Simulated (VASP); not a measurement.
BP (distorted rocksalt), PBE single-point calculation: VASP's output and the unnamed code's

POSCAR

```
B  P
 1.0000000000000000
     0.0613000000000000    2.1640000000000001    2.2035999999999998
     2.1661000000000001    0.0494000000000000    2.2155000000000000
     2.1739000000000002    2.1837000000000000    0.0416000000000000
 B   P
   1   1
Cartesian
  0.0245706600000000  0.0072131600000000  0.0239868100000000
  2.1576004200000001  2.1623381099999999  2.2197259499999999
```

VASP ran with the recommended PBE PAW datasets (8 valence electrons in the cell).

From OUTCAR

```
k-points           NKPTS =    260   k-points in BZ     NKDIM =    260   number of bands    NBANDS=     11

   NELECT =       8.0000    total number of electrons

   dimension x,y,z NGX =    24 NGY =   24 NGZ =   24
   dimension x,y,z NGXF=    48 NGYF=   48 NGZF=   48

  energy-cutoff  :      520.00
  volume of cell :       20.12
      direct lattice vectors                 reciprocal lattice vectors
     0.061300000  2.164000000  2.203600000    -0.240383044  0.234926799  0.229784847
     2.166100000  0.049400000  2.215500000     0.234718684 -0.237993280  0.227186968
     2.173900000  2.183700000  0.041600000     0.232904614  0.230514849 -0.232851328

 k-points in reciprocal lattice and weights: KPOINTS created by Atomic Simulation Env
   0.00000000  0.00000000  0.00000000       0.002
   0.12500000  0.00000000 -0.00000000       0.004
   0.25000000  0.00000000 -0.00000000       0.004
   0.37500000  0.00000000 -0.00000000       0.004
   0.50000000  0.00000000 -0.00000000       0.002
   0.00000000  0.12500000  0.00000000       0.004
   0.12500000  0.12500000 -0.00000000       0.004
   0.25000000  0.12500000 -0.00000000       0.004
   ...

 E-fermi :   9.6101

 k-point     1 :       0.0000    0.0000    0.0000
  band No.  band energies     occupation
      1      -7.2120      2.00000
      2       9.1441      2.00000
      3       9.9149      0.00000
      4      10.1286      0.00000
      5      15.6661      0.00000
      6      17.1200      0.00000
      7      17.4135      0.00000
      8      18.1064      0.00000
      9      18.1775      0.00000
     10      18.7098      0.00000
     11      19.1885      0.00000

 k-point     2 :       0.1250    0.0000   -0.0000
  band No.  band energies     occupation
      1      -6.8686      2.00000
      2       8.1707      2.00000
      3       9.0926      2.00000
      4       9.8523      0.00001
      5      15.5194      0.00000
      6      16.0317      0.00000
      7      16.9777      0.00000
      8      17.6460      0.00000
      9      18.3926      0.00000
     10      18.6228      0.00000
     11      18.9328      0.00000

 k-point     3 :       0.2500    0.0000   -0.0000
  band No.  band energies     occupation
      1      -5.8471      2.00000
      2       4.7699      2.00000
      3       9.0873      2.00000
      4       9.6273      0.59528
      5      13.6484      0.00000
      6      14.0051      0.00000
      7      15.3627      0.00000
      8      17.2131      0.00000
      9      19.8672      0.00000
     10      20.7557      0.00000
     11      21.2804      0.00000

 k-point     4 :       0.3750    0.0000   -0.0000
  band No.  band energies     occupation
      1      -4.1942      2.00000
      2       1.4291      2.00000
      3       9.4016      1.99994
      4       9.7055      0.01682
      5      11.8393      0.00000
      6      12.0517      0.00000
      7      14.7379      0.00000
      8      16.6784      0.00000
      9      22.4826      0.00000
     10      23.6814      0.00000
     11      24.1312      0.00000

 k-point     5 :       0.5000    0.0000   -0.0000
  band No.  band energies     occupation
      1      -2.5675      2.00000
      2      -0.7879      2.00000
      3       9.8730      0.00000
      4       9.9896      0.00000
      5      10.8914      0.00000
      6      11.0616      0.00000
      7      14.5375      0.00000
      8      16.4688      0.00000
      9      24.3539      0.00000
     10      25.6449      0.00000
     11      26.3015      0.00000

 k-point     6 :       0.0000    0.1250    0.0000
  band No.  band energies     occupation
      1      -6.8740      2.00000
      2       7.9949      2.00000
      3       9.1582      2.00000
      4       9.9591      0.00000
      5      15.5822      0.00000
      6      16.0704      0.00000
      7      16.9906      0.00000
      8      17.6203      0.00000
      9      18.4452      0.00000
     10      18.7008      0.00000
     11      18.9455      0.00000

 k-point     7 :       0.1250    0.1250   -0.0000
  band No.  band energies     occupation
      1      -6.7801      2.00000
      2       8.2174      2.00000
      3       8.9873      2.00000
      4       9.3873      1.99997
      5      13.4217      0.00000
      6      15.8834      0.00000
      7      17.4276      0.00000
      8      18.8394      0.00000
      9      19.2113      0.00000
     10      19.4820      0.00000
     11      19.9614      0.00000

 k-point     8 :       0.2500    0.1250   -0.0000
  band No.  band energies     occupation
      1      -6.0041      2.00000
      2       6.2443      2.00000
      3       7.6654      2.00000
      4       9.6934      0.03052
      5      11.0101      0.00000
      6      15.9761      0.00000
      7      17.4297      0.00000
      8      17.9829      0.00000
      9      18.8410      0.00000
     10      21.1327      0.00000
     11      22.0777      0.00000

 ...

  Total        0.1205795      0.1734176     -0.2681833     -0.0693352      0.0536093     -0.0501820
  in kB        9.6030169     13.8110733    -21.3582630     -5.5218897      4.2694773     -3.9965192
  external PRESSURE =       0.6852757 kB  Pullay stress =       0.0000000 kB

 POSITION                                       TOTAL-FORCE (eV/Angst)
 -----------------------------------------------------------------------------------
      0.02457      0.00721      0.02399        -0.000953      0.029445      0.054875
      2.15760      2.16234      2.21973         0.000953     -0.029445     -0.054875
 -----------------------------------------------------------------------------------
    total drift:                               -0.000013     -0.000017     -0.000006

  FREE ENERGIE OF THE ION-ELECTRON SYSTEM (eV)
  ---------------------------------------------------
  free  energy   TOTEN  =       -10.7816774047 eV

  energy  without entropy=      -10.7808559035  energy(sigma->0) =      -10.78126665
```

The two codes use different PAW datasets and cutoffs. VASP's cell holds 8 valence electrons and the unnamed code's 8. The unnamed code's stress includes a Pulay correction; VASP's doesn't.

Question: What does the unnamed code give for the same cell and level of theory?

Answer: gap between bands v and c on the k mesh -4.36 eV (bands overlap: a metal); least direct gap on the k mesh 0.43 eV; pressure 0.3 GPa; largest force 0.06 eV/Å.

The unnamed code printed

```
SCF 1 converged in 6 iterations: F = -910.298577 eV  dr2 = 3.31e-10
  greatest PAW one-centre occupation: 0.793 electrons in one spin orbital (limit 2), on the P atom at site 1 (counted from 0), in its partial waves of l = 0
SCF converged after 6 iterations
Free energy (F): -910.298577 eV
Harris-Foulkes:  -910.298577 eV  (|F-HF|=6.44e-10)
Internal energy: -910.297758 eV  (E = F + TS)
E sigma→0 (E₀):  -910.298168 eV
Entropy (-TS):   -0.000819 eV (-0.410 meV/atom)
Fermi energy:    11.744715 eV
--- Per-component energies (eV) ---
  E_band       = 41.024546
  E_kinetic    = 119.271426
  E_local      = -23.535232  (includes V_loc(G=0)·N_el)
  E_nonlocal   = 45.181451
  E_hartree    = 5.066190
  E_xc         = -94.371313
  E_vxc        = -100.077824  (∫ρ·V_xc dr)
  E_paw        = -647.638604  (= ΣΔE_a)
  E_vpaw       = -9.947665  (= ΣTr[D̂ρ^β])
  E_aug_tail   = 0.000001  (compensation charges beyond the density's cutoff)
  E_ewald      = -314.271678
  E_smearing   = -0.000819  (= −TS)
  E_closure    = -0.000000  (closes the sum)
  Σ components = -910.298577   (vs F -910.298577, Δ=0.00e0)
--- Forces (eV/Å), atoms counted from 1 ---
  atom   1  B     -0.00040573     0.02977071     0.05462943
  atom   2  P      0.00040304    -0.02977286    -0.05462948
  max |Σ_I F_I| component: 2.69e-6 eV/Å
--- Stress (GPa, compression-positive) ---
        1.182120      -0.551187      -0.403451
       -0.551187       1.603792       0.429186
       -0.403451       0.429186      -1.900104
  P = ⅓ Tr σ = 0.2953 GPa (2.953 kbar)
--- Band table (eV; the first three rows and the last of 260) ---
  k-point 0: bands = ["-5.0751", "11.2797", "12.0505", "12.2651", "17.7890", "19.2263", "19.5046", "20.1823"]
  k-point 1: bands = ["-4.7413", "9.9405", "11.5845", "11.9851", "17.6534", "18.5979", "18.8281", "19.5907"]
  k-point 2: bands = ["-3.7488", "6.6380", "11.4092", "11.8958", "15.6963", "16.3905", "17.7075", "19.5808"]
  k-point 259: bands = ["-0.9175", "1.0817", "12.5849", "12.6983", "13.2436", "13.7657", "17.4527", "19.4843"]
```

Cost: the PBE single point behind this (2 atoms in its input) took 31 s on one MPI rank of Intel Xeon Platinum 8488C. Launch command: `mpirun -np 1 vasp_std`. The host was shared, so the time is rough.
